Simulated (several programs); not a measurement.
**ZnCdSe2 (ordering on zincblende) from semi-empirical methods to plane-wave DFT**

An ordered 4-atom cell of ZnCdSe2 on the zincblende lattice (R3m), relaxed with r2SCAN in the unnamed code, was computed with several methods. Space group R3m (No. 160), trigonal; conventional cell a = 4.159 Å, c = 20.590 Å, 25.70 Å³ an atom. Zn has 4 Se at 2.44–2.51 Å; Cd has 4 Se at 2.61–2.64 Å; Se has 3 Zn at 2.51 Å and 1 Cd at 2.64 Å; Se has 1 Zn at 2.44 Å and 3 Cd at 2.61 Å. The cell comes from a prototype generator: it can be a known phase or a hypothetical one. Spin polarisation is off.

```xyz
4
Lattice="2.0794 1.2006 6.8632 -2.0794 1.2006 6.8632 0.0000 -2.4011 6.8632" Properties=species:S:1:pos:R:3 pbc="T T T"
Zn    2.0794    1.2006    6.8715
Cd    0.0000    0.0000   10.2571
Se    0.0000    0.0000    7.6130
Se    0.0000    0.0000   18.1532
```

Gaps and times are for a single point on this cell; volume and bulk modulus come from each method's own relaxation or energy curve at fixed shape, which is too stiff where a cell has free coordinates or axes. Times are rough, from shared hosts (Arm Neoverse V2). A dagger marks a closed or tiny gap in a crystal that DFT finds insulating: a failure of the method or a wrong SCF state. A double dagger marks a value from a curve with shape and coordinates held. A star marks a curve whose lowest point is an end point. PM6 (MOPAC), PM7 (MOPAC), GFN1-xTB (tblite), GFN2-xTB (tblite) treat a cluster of cells at its zone centre, which samples few k points: where these miss a band edge, the gap comes out too large for that reason alone. Gaps from k meshes are read at a limited set of points (mesh, symmetry points, PBE's band edges), so each method's own least gap may be somewhat smaller. Force fields have no electrons; where one was fitted to this phase, its volume and modulus reflect the fit. xTB and the PM methods were fitted mostly to molecules, and can miss a solid's gap by electronvolts. Minimal bases can be far off for gaps. Times of the plane-wave ladder aren't listed, since it ran on unlike processors and cards. GLLB-SC's gap includes the derivative discontinuity. G0W0 is at finite bands, cutoff and mesh. d marks a direct gap, i an indirect one (no mark: not told apart), a dash a value that wasn't computed or didn't pass its checks.

```tsv
method	kind	gap (eV)	own volume (Å³/atom)	bulk modulus (GPa)	atoms computed	processor time
CdTeZnSeHgS0.sw (LAMMPS)	force field	–	25.08	61‡	4	–
light PBE (260 eV and a coarse mesh)	light plane-wave	0.72 d	–	–	4	3.8 s
PM6 (MOPAC)	semi-empirical	2.35	–	–	cluster	–
GFN1-xTB (tblite)	tight binding	0.00†	27.56‡	40‡	cluster	–
GFN2-xTB (tblite)	tight binding	2.87	28.06*‡	28*‡	cluster	–
PM7 (MOPAC)	semi-empirical	2.43	26.92‡	88‡	cluster	–
PBE/single zeta (GPAW)	small basis	0.64 d	–	–	4	–
PBE	semilocal	0.69 d	26.57	50‡	4	–
PBE/SZV (CP2K)	small basis	1.07 d	27.96‡	52‡	4	–
PBE/DZVP (CP2K)	small basis	0.69 d	–	–	4	–
r2SCAN	semilocal	1.20 d	25.70	58‡	4	–
GLLB-SC (GPAW)	model potential	1.51	–	–	4	–
PBE+SOC	semilocal	0.57 d	–	–	4	–
G0W0@PBE (120 eV screening cutoff)	many-body	1.43	–	–	4	–
```

Against r2SCAN (1.20 eV) and with closed or daggered gaps left aside, the nearest gap at the points sampled is that of PBE/SZV (CP2K) (-0.13 eV) and the farthest that of GFN2-xTB (tblite) (+1.67 eV). r2SCAN is only a yardstick of convenience: semilocal gaps usually lie below measured ones, which GLLB-SC and hybrids aim to mend.

Volumes against r2SCAN's: CdTeZnSeHgS0.sw (LAMMPS) -2.4 %, PBE +3.4 %.

Only the rows marked +SOC include spin-orbit coupling.
